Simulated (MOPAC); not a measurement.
**Te2Mo at PM7: moving one setting at a time**

Aim: start from a run with usual settings and see what each changed setting does to the results.

Program: MOPAC 23.2.5. Level of theory: PM7, atoms fixed, no spin polarisation. These are calculated values, not measurements.

### Step 1. The system as given

The structure is trigonal, space group R-3m (No. 166). The conventional cell has a = 3.502 Å, b = 3.502 Å, c = 21.206 Å, α = 90.00°, β = 90.00°, γ = 120.00°. Around Mo (site symmetry -3m) lie 6 Te at 2.73 Å. Te (site symmetry 3m) is surrounded by 3 Mo at 2.73 Å.

Coordinates:

```xyz
3
Lattice="1.7510 1.0109 7.0688 -1.7510 1.0109 7.0688 0.0000 -2.0218 7.0688" Properties=species:S:1:pos:R:3 pbc="T T T"
Mo    0.0000    0.0000    0.0000
Te    0.0000    0.0000    5.2287
Te    0.0000    0.0000   15.9776
```

The structure type (CdCl2 (3R octahedral) bulk) is imposed and need not be the compound's stable one.

### Step 2. The reference run

The gap of PM6 and PM7 is a difference of Hartree-Fock-like orbital energies, with no screening; it often comes out too large, and it hangs on the parameters.

Input file run.mop:

```
PM7 1SCF GRADIENTS AUX(PRECISION=6) THREADS=1
crystal as a cluster of 3x3x1 conventional cells

Mo 0.000000 1 0.000000 1 0.000000 1
Te 0.000000 1 0.000000 1 5.228724 1
Te 0.000000 1 0.000000 1 15.977574 1
Mo -1.750954 1 3.032741 1 -0.000000 1
Te -1.750954 1 3.032741 1 5.228724 1
Te -1.750954 1 3.032741 1 15.977574 1
Mo -3.501908 1 6.065483 1 -0.000000 1
Te -3.501908 1 6.065483 1 5.228724 1
Te -3.501908 1 6.065483 1 15.977574 1
Mo 3.501908 1 0.000000 1 0.000000 1
Te 3.501908 1 0.000000 1 5.228724 1
Te 3.501908 1 0.000000 1 15.977574 1
Mo 1.750954 1 3.032741 1 -0.000000 1
Te 1.750954 1 3.032741 1 5.228724 1
Te 1.750954 1 3.032741 1 15.977574 1
Mo 1.750954 1 1.010914 1 7.068766 1
Te 1.750954 1 1.010914 1 12.297490 1
Te 1.750954 1 1.010914 1 1.840042 1
Mo 0.000000 1 6.065483 1 -0.000000 1
Te 0.000000 1 6.065483 1 5.228724 1
Te 0.000000 1 6.065483 1 15.977574 1
Mo 0.000000 1 4.043655 1 7.068766 1
Te 0.000000 1 4.043655 1 12.297490 1
Te 0.000000 1 4.043655 1 1.840042 1
Mo -0.000000 1 2.021828 1 14.137532 1
Te -0.000000 1 2.021828 1 19.366256 1
Te -0.000000 1 2.021828 1 8.908808 1
Mo -1.750954 1 7.076396 1 7.068766 1
Te -1.750954 1 7.076396 1 12.297490 1
Te -1.750954 1 7.076396 1 1.840042 1
Mo -1.750954 1 5.054569 1 14.137532 1
Te -1.750954 1 5.054569 1 19.366256 1
Te -1.750954 1 5.054569 1 8.908808 1
Mo -3.501908 1 8.087310 1 14.137532 1
Te -3.501908 1 8.087310 1 19.366256 1
Te -3.501908 1 8.087310 1 8.908808 1
Mo 7.003816 1 0.000000 1 0.000000 1
Te 7.003816 1 0.000000 1 5.228724 1
Te 7.003816 1 0.000000 1 15.977574 1
Mo 5.252862 1 3.032741 1 -0.000000 1
Te 5.252862 1 3.032741 1 5.228724 1
Te 5.252862 1 3.032741 1 15.977574 1
Mo 5.252862 1 1.010914 1 7.068766 1
Te 5.252862 1 1.010914 1 12.297490 1
Te 5.252862 1 1.010914 1 1.840042 1
Mo 3.501908 1 6.065483 1 -0.000000 1
Te 3.501908 1 6.065483 1 5.228724 1
Te 3.501908 1 6.065483 1 15.977574 1
Mo 3.501908 1 4.043655 1 7.068766 1
Te 3.501908 1 4.043655 1 12.297490 1
Te 3.501908 1 4.043655 1 1.840042 1
Mo 3.501908 1 2.021828 1 14.137532 1
Te 3.501908 1 2.021828 1 19.366256 1
Te 3.501908 1 2.021828 1 8.908808 1
Mo 1.750954 1 7.076396 1 7.068766 1
Te 1.750954 1 7.076396 1 12.297490 1
Te 1.750954 1 7.076396 1 1.840042 1
Mo 1.750954 1 5.054569 1 14.137532 1
Te 1.750954 1 5.054569 1 19.366256 1
Te 1.750954 1 5.054569 1 8.908808 1
Mo 0.000000 1 8.087310 1 14.137532 1
Te 0.000000 1 8.087310 1 19.366256 1
Te 0.000000 1 8.087310 1 8.908808 1
Mo 8.754770 1 1.010914 1 7.068766 1
Te 8.754770 1 1.010914 1 12.297490 1
Te 8.754770 1 1.010914 1 1.840042 1
Mo 7.003816 1 4.043655 1 7.068766 1
Te 7.003816 1 4.043655 1 12.297490 1
Te 7.003816 1 4.043655 1 1.840042 1
Mo 7.003816 1 2.021828 1 14.137532 1
Te 7.003816 1 2.021828 1 19.366256 1
Te 7.003816 1 2.021828 1 8.908808 1
Mo 5.252862 1 7.076396 1 7.068766 1
Te 5.252862 1 7.076396 1 12.297490 1
Te 5.252862 1 7.076396 1 1.840042 1
Mo 5.252862 1 5.054569 1 14.137532 1
Te 5.252862 1 5.054569 1 19.366256 1
Te 5.252862 1 5.054569 1 8.908808 1
Mo 3.501908 1 8.087310 1 14.137532 1
Te 3.501908 1 8.087310 1 19.366256 1
Te 3.501908 1 8.087310 1 8.908808 1
Tv 10.505724 1 0.000000 1 0.000000 1
Tv -5.252862 1 9.098224 1 -0.000000 1
Tv 0.000000 1 0.000000 1 21.206298 1
```

Started as:

```console
> mopac run.mop
```

The program printed, shortened:

```text
[...]
           Empirical Formula: Mo27 Te54  =    81 atoms
[...]
     SCF FIELD WAS ACHIEVED
[...]
                                                       MOPAC v23.2.5 Linux
          FINAL HEAT OF FORMATION =      29745.62318 KCAL/MOL =  124455.68737 KJ/MOL
          Calculated Heat of Formation is very large, re-run using keyword 'CHECK'
          H.o.F. per unit cell    =       1101.68975 KCAL, for 27 unit cells, unit cell = Mo1 Te2
          GRADIENT NORM           =      18383.29533          =       2042.58837 PER ATOM
          IONIZATION POTENTIAL    =          5.240458 EV
          HOMO LUMO ENERGIES (EV) =         -5.240 -2.503
          NO. OF FILLED LEVELS    =        243
          MOLECULAR WEIGHT        =       9480.7800         POINT GROUP:  C1
          VOLUME OF UNIT CELL     =       2026.971 CUBIC ANGSTROMS
          DENSITY                 =          7.767 GRAMS/CC
[...]
                             CARTESIAN COORDINATES
   1   Mo        0.000000000     0.000000000     0.000000000
   2   Te        0.000000000     0.000000000     5.228724000
   3   Te        0.000000000     0.000000000    15.977574000
   4   Mo       -1.750954000     3.032741000    -0.000000000
   5   Te       -1.750954000     3.032741000     5.228724000
   6   Te       -1.750954000     3.032741000    15.977574000
   7   Mo       -3.501908000     6.065483000    -0.000000000
   8   Te       -3.501908000     6.065483000     5.228724000
   9   Te       -3.501908000     6.065483000    15.977574000
  10   Mo        3.501908000     0.000000000     0.000000000
  11   Te        3.501908000     0.000000000     5.228724000
  12   Te        3.501908000     0.000000000    15.977574000
  13   Mo        1.750954000     3.032741000    -0.000000000
[...]
              NET ATOMIC CHARGES AND DIPOLE CONTRIBUTIONS
  ATOM NO.   TYPE          CHARGE      No. of ELECS.   s-Pop       p-Pop       d-Pop
    1         Mo           0.465305        5.5347     0.66064     0.08741     4.78664
    2         Te          -0.233187        6.2332     1.76586     4.46732
    3         Te          -0.233209        6.2332     1.76586     4.46734
    4         Mo           0.465343        5.5347     0.66030     0.08741     4.78695
    5         Te          -0.232742        6.2327     1.76586     4.46688
    6         Te          -0.232527        6.2325     1.76586     4.46666
    7         Mo           0.465334        5.5347     0.66041     0.08741     4.78684
    8         Te          -0.232513        6.2325     1.76586     4.46665
    9         Te          -0.232776        6.2328     1.76586     4.46691
   10         Mo           0.465217        5.5348     0.66106     0.08741     4.78631
   11         Te          -0.232932        6.2329     1.76587     4.46706
   12         Te          -0.233105        6.2331     1.76587     4.46724
[...]
 * JOB ENDED NORMALLY *
[...]
```

Wall time 23 s (1 thread of Arm Neoverse N1, shared host); peak memory 0.055 GiB.

Gap 2.74 eV. The 81 atoms of the cluster fold only a few k-points onto the zone centre, so gap and energy may not be converged in the cluster's size. The state is unphysical (a heat of formation of +367 kcal/mol an atom), so these numbers say nothing of the crystal.

### Step 3. Change: method = MNDOD

Edit run.mop of step 2 so:

```diff
@@ -1,2 +1,2 @@
-PM7 1SCF GRADIENTS AUX(PRECISION=6) THREADS=1
+MNDOD 1SCF GRADIENTS AUX(PRECISION=6) THREADS=1
 crystal as a cluster of 3x3x1 conventional cells
```

Started as:

```console
> mopac run.mop
```

The program printed:

```text
[... start of the log left out ...]
    73        Mo          5.2529      7.0764      7.0688
    74        Te          5.2529      7.0764     12.2975
    75        Te          5.2529      7.0764      1.8400
    76        Mo          5.2529      5.0546     14.1375
    77        Te          5.2529      5.0546     19.3663
    78        Te          5.2529      5.0546      8.9088
    79        Mo          3.5019      8.0873     14.1375
    80        Te          3.5019      8.0873     19.3663
    81        Te          3.5019      8.0873      8.9088

 DATA ARE NOT AVAILABLE FOR ELEMENT NO. 42
 DATA ARE NOT AVAILABLE FOR ELEMENT NO. 52

          SOME ELEMENTS HAVE BEEN SPECIFIED FOR WHICH
          NO PARAMETERS ARE AVAILABLE.  CALCULATION STOPPED.

          Parameters for some elements are missing

           Empirical Formula: Mo27 Te54  =    81 atoms

 ******************************************************************************
 *                                                                            *
 *     Error and normal termination messages reported in this calculation     *
 *                                                                            *
 * Parameters for some elements are missing                                   *
 * JOB ENDED NORMALLY                                                         *
 *                                                                            *
 ******************************************************************************

 TOTAL JOB TIME:             0.01 SECONDS

 == MOPAC DONE ==
```

Wall time 0.07 s (1 thread of Arm Neoverse N1, shared host); peak memory 0.014 GiB.

The program refused the job: «Parameters for some elements are missing».

### Step 4. Change: method = AM1

Edit run.mop of step 3 so:

```diff
@@ -1,2 +1,2 @@
-MNDOD 1SCF GRADIENTS AUX(PRECISION=6) THREADS=1
+AM1 1SCF GRADIENTS AUX(PRECISION=6) THREADS=1
 crystal as a cluster of 3x3x1 conventional cells
```

Started as:

```console
> mopac run.mop
```

The program printed, shortened:

```text
[...]
           Empirical Formula: Mo27 Te54  =    81 atoms
[...]
     SCF FIELD WAS ACHIEVED
[...]
                                                       MOPAC v23.2.5 Linux
          FINAL HEAT OF FORMATION =    4037533.81503 KCAL/MOL =16893041.48208 KJ/MOL
          Calculated Heat of Formation is very large, re-run using keyword 'CHECK'
          H.o.F. per unit cell    =     149538.28945 KCAL, for 27 unit cells, unit cell = Mo1 Te2
          GRADIENT NORM           =     646695.55897          =       71855.06211 PER ATOM
          IONIZATION POTENTIAL    =          8.960482 EV
          HOMO LUMO ENERGIES (EV) =         -8.960 -5.750
          NO. OF FILLED LEVELS    =        243
          MOLECULAR WEIGHT        =       9480.7800         POINT GROUP:  C1
          VOLUME OF UNIT CELL     =       2026.971 CUBIC ANGSTROMS
          DENSITY                 =          7.767 GRAMS/CC
[...]
              NET ATOMIC CHARGES AND DIPOLE CONTRIBUTIONS
  ATOM NO.   TYPE          CHARGE      No. of ELECS.   s-Pop       p-Pop       d-Pop
    1         Mo           0.340153        5.6598     0.78995     0.46494     4.40495
    2         Te          -0.170894        6.1709     1.91956     4.25133
    3         Te          -0.170767        6.1708     1.91955     4.25121
    4         Mo           0.340131        5.6599     0.79001     0.46494     4.40492
    5         Te          -0.170137        6.1701     1.91953     4.25060
    6         Te          -0.169578        6.1696     1.91951     4.25007
    7         Mo           0.340144        5.6599     0.79001     0.46494     4.40491
    8         Te          -0.169742        6.1697     1.91952     4.25023
    9         Te          -0.170025        6.1700     1.91953     4.25050
   10         Mo           0.339605        5.6604     0.79026     0.46496     4.40518
   11         Te          -0.170445        6.1704     1.91957     4.25088
   12         Te          -0.170546        6.1705     1.91957     4.25098
[...]
 * JOB ENDED NORMALLY *
[...]
```

Run time: 29 s. Hardware: 1 thread of Arm Neoverse N1, shared host; peak memory 0.055 GiB.

Totals of another method or basis aren't compared here. The state is unphysical (a heat of formation of +49846 kcal/mol an atom), so these numbers say nothing of the crystal.

### Step 5. Change: method = RM1

Edit run.mop of step 4 so:

```diff
@@ -1,2 +1,2 @@
-AM1 1SCF GRADIENTS AUX(PRECISION=6) THREADS=1
+RM1 1SCF GRADIENTS AUX(PRECISION=6) THREADS=1
 crystal as a cluster of 3x3x1 conventional cells
```

Started as:

```console
> mopac run.mop
```

The program printed:

```text
[... start of the log left out ...]
    73        Mo          5.2529      7.0764      7.0688
    74        Te          5.2529      7.0764     12.2975
    75        Te          5.2529      7.0764      1.8400
    76        Mo          5.2529      5.0546     14.1375
    77        Te          5.2529      5.0546     19.3663
    78        Te          5.2529      5.0546      8.9088
    79        Mo          3.5019      8.0873     14.1375
    80        Te          3.5019      8.0873     19.3663
    81        Te          3.5019      8.0873      8.9088

 DATA ARE NOT AVAILABLE FOR ELEMENT NO. 42
 DATA ARE NOT AVAILABLE FOR ELEMENT NO. 52

          SOME ELEMENTS HAVE BEEN SPECIFIED FOR WHICH
          NO PARAMETERS ARE AVAILABLE.  CALCULATION STOPPED.

          Parameters for some elements are missing

           Empirical Formula: Mo27 Te54  =    81 atoms

 ******************************************************************************
 *                                                                            *
 *     Error and normal termination messages reported in this calculation     *
 *                                                                            *
 * Parameters for some elements are missing                                   *
 * JOB ENDED NORMALLY                                                         *
 *                                                                            *
 ******************************************************************************

 TOTAL JOB TIME:             0.01 SECONDS

 == MOPAC DONE ==
```

Wall time 0.07 s (1 thread of Arm Neoverse N1, shared host); peak memory 0.014 GiB.

The program refused the job: «Parameters for some elements are missing».

### Step 6. Change: method = PM3

Edit run.mop of step 5 so:

```diff
@@ -1,2 +1,2 @@
-RM1 1SCF GRADIENTS AUX(PRECISION=6) THREADS=1
+PM3 1SCF GRADIENTS AUX(PRECISION=6) THREADS=1
 crystal as a cluster of 3x3x1 conventional cells
```

Started as:

```console
> mopac run.mop
```

The program printed:

```text
[... start of the log left out ...]
    73        Mo          5.2529      7.0764      7.0688
    74        Te          5.2529      7.0764     12.2975
    75        Te          5.2529      7.0764      1.8400
    76        Mo          5.2529      5.0546     14.1375
    77        Te          5.2529      5.0546     19.3663
    78        Te          5.2529      5.0546      8.9088
    79        Mo          3.5019      8.0873     14.1375
    80        Te          3.5019      8.0873     19.3663
    81        Te          3.5019      8.0873      8.9088

 DATA ARE NOT AVAILABLE FOR ELEMENT NO. 42
 Te: (PM3): J. J. P. STEWART, J. COMP. CHEM. 12, 320-341 (1991).

          SOME ELEMENTS HAVE BEEN SPECIFIED FOR WHICH
          NO PARAMETERS ARE AVAILABLE.  CALCULATION STOPPED.

          Parameters for some elements are missing

           Empirical Formula: Mo27 Te54  =    81 atoms

 ******************************************************************************
 *                                                                            *
 *     Error and normal termination messages reported in this calculation     *
 *                                                                            *
 * Parameters for some elements are missing                                   *
 * JOB ENDED NORMALLY                                                         *
 *                                                                            *
 ******************************************************************************

 TOTAL JOB TIME:             0.01 SECONDS

 == MOPAC DONE ==
```

Wall time 0.07 s (1 thread of Arm Neoverse N1, shared host); peak memory 0.014 GiB.

The program refused the job: «Parameters for some elements are missing».

### Step 7. Change: ITRY = 3

Edit run.mop of step 6 so:

```diff
@@ -1,2 +1,2 @@
-PM3 1SCF GRADIENTS AUX(PRECISION=6) THREADS=1
+PM7 1SCF ITRY=3 GRADIENTS AUX(PRECISION=6) THREADS=1
 crystal as a cluster of 3x3x1 conventional cells
```

Started as:

```console
> mopac run.mop
```

The program printed:

```text
[... start of the log left out ...]
    71      Te          7.00381600  *   2.02182800  *  19.36625600  *
    72      Te          7.00381600  *   2.02182800  *   8.90880800  *
    73      Mo          5.25286200  *   7.07639600  *   7.06876600  *
    74      Te          5.25286200  *   7.07639600  *  12.29749000  *
    75      Te          5.25286200  *   7.07639600  *   1.84004200  *
    76      Mo          5.25286200  *   5.05456900  *  14.13753200  *
    77      Te          5.25286200  *   5.05456900  *  19.36625600  *
    78      Te          5.25286200  *   5.05456900  *   8.90880800  *
    79      Mo          3.50190800  *   8.08731000  *  14.13753200  *
    80      Te          3.50190800  *   8.08731000  *  19.36625600  *
    81      Te          3.50190800  *   8.08731000  *   8.90880800  *
    82      Tv         10.50572400  *   0.00000000  *   0.00000000  *
    83      Tv         -5.25286200  *   9.09822400  *  -0.00000000  *
    84      Tv          0.00000000  *   0.00000000  *  21.20629800  *

          THE SCF CALCULATION FAILED.

          UNABLE TO ACHIEVE SELF-CONSISTENCE

 ******************************************************************************
 *                                                                            *
 *     Error and normal termination messages reported in this calculation     *
 *                                                                            *
 * THE SCF CALCULATION FAILED.                                                *
 * UNABLE TO ACHIEVE SELF-CONSISTENCE                                         *
 * JOB ENDED NORMALLY                                                         *
 *                                                                            *
 ******************************************************************************

 TOTAL JOB TIME:             2.31 SECONDS

 == MOPAC DONE ==
```

It took 2.7 s on 1 thread of Arm Neoverse N1, shared host; peak memory 0.053 GiB.

The run did not converge: «UNABLE TO ACHIEVE SELF-CONSISTENCE».

### Step 8. Change: cluster = 1x1x1

Input file run.mop:

```
PM7 1SCF GRADIENTS AUX(PRECISION=6) THREADS=1
crystal as a cluster of 1x1x1 conventional cells

Mo 0.000000 1 0.000000 1 0.000000 1
Te 0.000000 1 0.000000 1 5.228724 1
Te 0.000000 1 0.000000 1 15.977574 1
Mo 1.750954 1 1.010914 1 7.068766 1
Te 1.750954 1 1.010914 1 12.297490 1
Te 1.750954 1 1.010914 1 1.840042 1
Mo -0.000000 1 2.021828 1 14.137532 1
Te -0.000000 1 2.021828 1 19.366256 1
Te -0.000000 1 2.021828 1 8.908808 1
Tv 3.501908 1 0.000000 1 0.000000 1
Tv -1.750954 1 3.032741 1 -0.000000 1
Tv 0.000000 1 0.000000 1 21.206298 1
```

Started as:

```console
> mopac run.mop
```

The program printed:

```text
[... start of the log left out ...]
     7        Mo         -0.0000      2.0218     14.1375
     8        Te         -0.0000      2.0218     19.3663
     9        Te         -0.0000      2.0218      8.9088

 General Reference for PM7:
 "Optimization of Parameters for Semiempirical Methods VI: More Modifications to the
 NDDO Approximations and Re-optimization of Parameters", J. J. P. Stewart, J. Mol. Mod., 1:32, 19 (2013)

           Empirical Formula: Mo3 Te6  =     9 atoms

          Translation vector length 1:    3.502 Angstroms
          Translation vector length 2:    3.502 Angstroms
          Translation vector length 3:   21.206 Angstroms

          Distance between faces 2 and 3 is unreasonably small: 3.033 Angstroms, min: 4.000
          Distance between faces 1 and 3 is unreasonably small: 3.033 Angstroms, min: 4.000

          One or more translation vectors are unreasonably small
          To over-ride this safety check, add keyword 'GEO-OK'

 ******************************************************************************
 *                                                                            *
 *     Error and normal termination messages reported in this calculation     *
 *                                                                            *
 * One or more translation vectors are unreasonably small                     *
 * JOB ENDED NORMALLY                                                         *
 *                                                                            *
 ******************************************************************************

 TOTAL JOB TIME:             0.01 SECONDS

 == MOPAC DONE ==
```

Wall time 0.07 s (1 thread of Arm Neoverse N1, shared host); peak memory 0.014 GiB.

The program refused the job.

### Step 9. What moved

| change | ends | gap (eV) | energy (meV/atom) | pressure (GPa) | time |
| --- | --- | --- | --- | --- | --- |
| none | converged | 2.74 | 0 | – | 23 s |
| method = MNDOD | refused | – | – | – | 0.07 s |
| method = AM1 | converged | +0.47 | – | – | 29 s |
| method = RM1 | refused | – | – | – | 0.07 s |
| method = PM3 | refused | – | – | – | 0.07 s |
| ITRY = 3 | not converged | – | – | – | 2.7 s |
| cluster = 1x1x1 | refused | – | – | – | 0.07 s |

The first row holds values, the others changes from it. Keys are the program's: temperature in eV (tblite) or K (CP2K), cutoffs in Ry, CUTOFP in Å. 5 of the 6 changes gave no result. The reference state itself is unphysical, so no row gives a property of the crystal; the table shows only how the method answers to its settings.
